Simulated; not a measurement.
## RhTe (zincblende structure)

The computed numbers are results of r²SCAN, scalar-relativistic (no spin polarisation) in a plane-wave PAW code at 500 eV, 10×10×10 k-mesh, Gaussian smearing of 0.05 eV; PAW files: the program's generated set soft_2.

```cif
data_structure
_symmetry_space_group_name_H-M 'P 1'
_symmetry_Int_Tables_number 1
_cell_length_a 4.1513
_cell_length_b 4.1513
_cell_length_c 4.1513
_cell_angle_alpha 60.000
_cell_angle_beta 60.000
_cell_angle_gamma 60.000
_cell_volume 50.59
loop_
_atom_site_label
_atom_site_type_symbol
_atom_site_fract_x
_atom_site_fract_y
_atom_site_fract_z
_atom_site_occupancy
Rh1 Rh 0.00000 0.00000 0.00000 1
Te1 Te 0.25000 0.25000 0.25000 1
```

This is a trial structure; measured cells of the compound in the Crystallography Open Database are in space group P63/mmc.

The cell above was scaled in volume, its shape and atoms being fixed by the lattice's symmetry. Energies are counted from the cell above.

The cell is relaxed to zero pressure at this level.

```tsv
V (Å³/atom)	ΔE (meV/atom)	P from the stress (GPa)
24.282	13.22	4.36
24.788	3.18	2.05
25.293	0.00	0.00
25.799	2.90	-1.81
26.305	11.18	-3.41
27.064	32.36	-5.48
```

Task: Do the energies and the pressures agree? Compare −ΔE/ΔV between neighbouring points (1 meV/Å³ = 0.1602 GPa) with the mean of their pressures.

Result: 
| interval (Å³/atom) | −ΔE/ΔV (GPa) | mean P (GPa) |
| --- | --- | --- |
| 24.28 to 24.79 | 3.2 | 3.2 |
| 24.79 to 25.29 | 1.0 | 1.0 |
| 25.29 to 25.80 | -0.9 | -0.9 |
| 25.80 to 26.31 | -2.6 | -2.6 |
| 26.31 to 27.06 | -4.5 | -4.4 |
They differ by 0.03 GPa at most.

Task: What do the two routes give for V0, B0 and B0′?

Result: A third-order Birch–Murnaghan fit of the energies: V0 = 25.29 Å³/atom, B0 = 96 GPa, B0′ = 5.1. A polynomial of P in ln V, with B = −dP/d ln V at P = 0: V0 = 25.29 Å³/atom, B0 = 96 GPa, B0′ = 5.1.

B0·V0 = 96.1 GPa × 25.29 Å³ = 15.17 eV/atom sets the scale: near the minimum ΔE ≈ ½ B0 V0 x², with x = V/V0 − 1, and a pressure of 1.0 GPa squeezes the volume by about 1 %. At the ends of the curve: x = −4.0 % predicts 12.2 meV/atom and the run gives 13.2; x = +7.0 % predicts 37.1 meV/atom and the run gives 32.4. Compression costs more and expansion less than the parabola says, since the crystal stiffens as it shrinks; B0′ measures that.

For elements this heavy, spin–orbit coupling would shift levels and gaps; it isn't included here. The cell is a metal with an odd number of electrons, and spin polarisation wasn't tried.

Timing: 6 of the runs behind this (r2SCAN single point; inputs of 2 atoms) took 5.1 to 33 s of wall time each (median 5.9 s), on 2 threads of Arm Neoverse V2. Launch command: `dft run input.yaml --threads 2 --pin off --max-ram 2662MiB --backend cpu --events-out ev --progress --plain --runs-dir out`. The hosts were shared with other jobs. The program was a development build.
